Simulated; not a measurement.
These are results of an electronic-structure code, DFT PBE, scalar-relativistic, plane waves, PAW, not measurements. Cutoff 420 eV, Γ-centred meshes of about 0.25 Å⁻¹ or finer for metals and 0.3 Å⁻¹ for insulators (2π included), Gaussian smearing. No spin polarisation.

Temperature and zero-point effects are left out.

Two forms of Y2AlGe4 were relaxed alike.

A.

```xyz
7
Lattice="6.1678 0.0000 0.0000 0.0000 6.1678 0.0000 0.0000 0.0000 4.0803" Properties=species:S:1:pos:R:3 pbc="T T T"
Y     3.0839    0.0000    2.0402
Y     0.0000    3.0839    2.0402
Al    0.0000    0.0000    2.0402
Ge    4.7119    4.7119    0.0000
Ge    1.4559    1.4559    0.0000
Ge    1.4559    4.7119    0.0000
Ge    4.7119    1.4559    0.0000
```

B.

```xyz
7
Lattice="3.9908 0.0000 0.0000 0.0000 3.9908 0.0000 0.0000 0.0000 9.7351" Properties=species:S:1:pos:R:3 pbc="T T T"
Y     1.9954    0.0000    7.2391
Y     0.0000    1.9954    2.4960
Al    1.9954    1.9954    0.0000
Ge    1.9954    0.0000    1.5626
Ge    0.0000    1.9954    8.1725
Ge    1.9954    1.9954    4.8675
Ge    0.0000    0.0000    4.8675
```

Task: Which would you expect to be lower, and how large is the difference?

Result: A is lower, by 35 meV/atom. A has space group P4/mmm (No. 123), 22.2 Å³/atom and no gap on its mesh; B has space group P-4m2 (No. 115), 22.1 Å³/atom and no gap. Counting Ge atoms around Al and Y (those within 1.25 times the shortest such distance or 1.15 times the sum of covalent radii; the shortest distance is added where it is long for a bond), A has Y 8, Al 8 from 2.9 Å and B has Y 8, Al 4. Both come from trial cells of a structure search.

A has imaginary phonons (to 35i cm⁻¹ on its k mesh, which matters in a metal), so it may be a saddle point. A kick in its own cell came back all the same. With atoms moved at random, B came back.

Wall time of the runs, where recorded: PBE cell relaxation (2 runs, 7 atoms), 2.1 to 4.1 min each on one thread; PBE phonon run, 6.7 min on 3 threads. They ran on Arm Neoverse V2. Launch command of the longest: `dft run input.yaml --threads 3 --pin off --max-ram 7680MiB --backend cpu --events-out ev --progress --plain --runs-dir out`. Each time covers all that its run computed. The hosts were shared, so the times are rough. The program was a development build.
